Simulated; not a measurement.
## Levels of theory for In2Te3 (tetradymite sites, R-3m)

All numbers come from an electronic-structure code. Values at 0 K without nuclear motion; no magnetic order is allowed, and the phase may be a hypothetical one.

Structure: In2Te3 on the sites of the tetradymite structure (relaxed group R-3m), at its r2SCAN+rVV10 minimum. Space group R-3m (No. 166), trigonal; conventional cell a = 4.274 Å, c = 29.255 Å, 30.85 Å³ an atom. In has 6 Te at 2.88–3.15 Å; Te has 3 In at 2.88 Å; Te has 6 In at 3.15 Å.

```cif
data_structure
_symmetry_space_group_name_H-M 'R-3m:H'
_symmetry_Int_Tables_number 166
_cell_length_a 4.2740
_cell_length_b 4.2740
_cell_length_c 29.2547
_cell_angle_alpha 90.000
_cell_angle_beta 90.000
_cell_angle_gamma 120.000
_cell_volume 462.81
loop_
_atom_site_label
_atom_site_type_symbol
_atom_site_symmetry_multiplicity
_atom_site_Wyckoff_symbol
_atom_site_fract_x
_atom_site_fract_y
_atom_site_fract_z
_atom_site_occupancy
In1 In 6 c 0.33333 0.66667 0.26666 1
Te1 Te 6 c 0.66667 0.33333 0.11748 1
Te2 Te 3 a 0.00000 0.00000 0.00000 1
```

Relaxed lattice by functional, symmetry kept:
```csv
functional,k mesh,a (Å),c (Å),volume (Å³/atom)
PBE-D3(BJ),6×6×6,4.286,28.375,30.10
r2SCAN+rVV10,6×6×6,4.274,29.255,30.85
```

Gaps on the r2SCAN+rVV10 cell, each the least over its mesh and the special points:
```
  level  k mesh             gap (eV)  kind  edges  least direct gap (eV)
    PBE   8×8×8  none (overlap 0.73)     –      –                      –
PBE+SOC   8×8×8  none (overlap 0.75)     –      –                      –
 r2SCAN   8×8×8  none (overlap 0.60)     –      –                      –
```
All runs use a smearing of 0.02 eV.
Wave cutoffs: 420 eV, 500 eV (r2SCAN).
Points off the special ones are mesh points or PBE's searched band edges, reused at the other levels.

With r2SCAN the bands overlap by 0.60 eV (counted from 1, band 37 peaks at Γ–S₀ (0.30 of the way from Γ) and band 38 bottoms out at H₀–L (0.80 of the way from H₀)): no gap. PBE+SOC gives no gap: the lowest nominally empty band dips 0.75 eV below the top of the last filled one (its bottom at H₀–L (0.80 of the way from H₀), the top at L–Γ (0.75 of the way from L)), so the cell is a metal or semimetal at this level.

No level opens a gap, but no hybrid is among them, and semilocal functionals can close a real gap.

Only the levels marked +SOC include spin-orbit coupling.

Cost: 5 timed runs behind this (inputs of 5 atoms) took 16 s to 1.7 min of wall time each (median 27 s), on 2 threads of AMD EPYC 7R13 (Zen 3), plus one NVIDIA H100 GPU for one of the runs. Among them: PBE band structure, 16 s on 2 threads; r2SCAN single point, 23 s on 2 threads; PBE-D3(BJ) relaxation, 30 s on 2 threads; r2SCAN+rVV10 relaxation, 1.7 min on 2 threads. Launch command of the longest: `dft run input.yaml --threads 2 --pin off --max-ram 29491MiB --backend cpu --events-out ev --progress --plain --runs-dir out`. This isn't a like-for-like benchmark. The hosts were shared, and the program was a development build.
